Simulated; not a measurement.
# What a change of settings does to a run on YbO

The cell was built from the wurtzite type and relaxed in the same program, and has space group P6_3mc; it needn't be a known or the stable phase.

First run: DFT, PBE, PAW with the program's default frozen-core files, scalar-relativistic.

Command: `dft run input.yaml --threads 1 --pin off --max-ram 3072MiB --backend cpu --events-out ev --progress --plain --runs-dir out` The run took 68 s on 1 thread of Arm Neoverse V2, with other jobs on the host.

```yaml
crystal:
  lattice:
    - [3.7505190489, 0.0, 0.0]
    - [-1.8752595245, 3.2480447737, 0.0]
    - [0.0, 0.0, 5.8396225118]
  atoms:
    - { symbol: Yb, position: [0.3333333333, 0.6666666667, -0.0057020479] }
    - { symbol: Yb, position: [0.6666666667, 0.3333333333, 0.4942979521] }
    - { symbol: O, position: [0.3333333333, 0.6666666667, 0.3817020479] }
    - { symbol: O, position: [0.6666666667, 0.3333333333, 0.8817020479] }
kpoints:
  mp_grid: { grid: [11, 11, 6] }
  band_path:
    path:
      - [0.0, 0.0, 0.0]
      - [0.5, 0.0, 0.0]
      - [0.3333333333, 0.3333333333, 0.0]
      - [0.0, 0.0, 0.0]
      - [0.0, 0.0, 0.5]
      - [0.5, 0.0, 0.5]
      - [0.3333333333, 0.3333333333, 0.5]
      - [0.0, 0.0, 0.5]
      - [0.5, 0.0, 0.5]
    npoints: 14
scf:
  occupations: { method: fermi_dirac, width: 0.03 }
hamiltonian:
  xc: pbe
  pseudopotentials: { kind: paw }
output:
  forces: true
  stress: true
  eigenvalues: true
  efg: { contact_densities: true }
  populations: true
  bader: true
  dos: { projected: true, de: 0.2, e_range: [-14, 8] }
  write_density: true
  write_potential: true
  elf: true
  volumetric_format: npy
```

Result: converged; pressure 0.02 GPa; gap on the k mesh 0.17 eV (the mesh can miss the band edges); 9 SCF iterations.

Where the f shell is localised, expect the real compound to differ from this run without U.

Spin–orbit coupling is left out, though it moves levels of the heavy atoms by tenths of an eV or more.

The input is then changed:

```diff
@@ -9,4 +9,5 @@
     - { symbol: O, position: [0.3333333333, 0.6666666667, 0.3817020479] }
     - { symbol: O, position: [0.6666666667, 0.3333333333, 0.8817020479] }
+  symmetry: { detect: false }
 kpoints:
   mp_grid: { grid: [11, 11, 6] }
@@ -25,4 +26,5 @@
 scf:
   occupations: { method: fermi_dirac, width: 0.03 }
+  lower_state_search: "off"
 hamiltonian:
   xc: pbe
@@ -34,9 +36,3 @@
   efg: { contact_densities: true }
   populations: true
-  bader: true
-  dos: { projected: true, de: 0.2, e_range: [-14, 8] }
-  write_density: true
-  write_potential: true
-  elf: true
-  volumetric_format: npy
```

(1) Predict the outcome of the changed run.

Results:

(1) It converged; pressure 0.02 GPa; gap on the k mesh 0.17 eV (the mesh can miss the band edges); 11 SCF iterations.
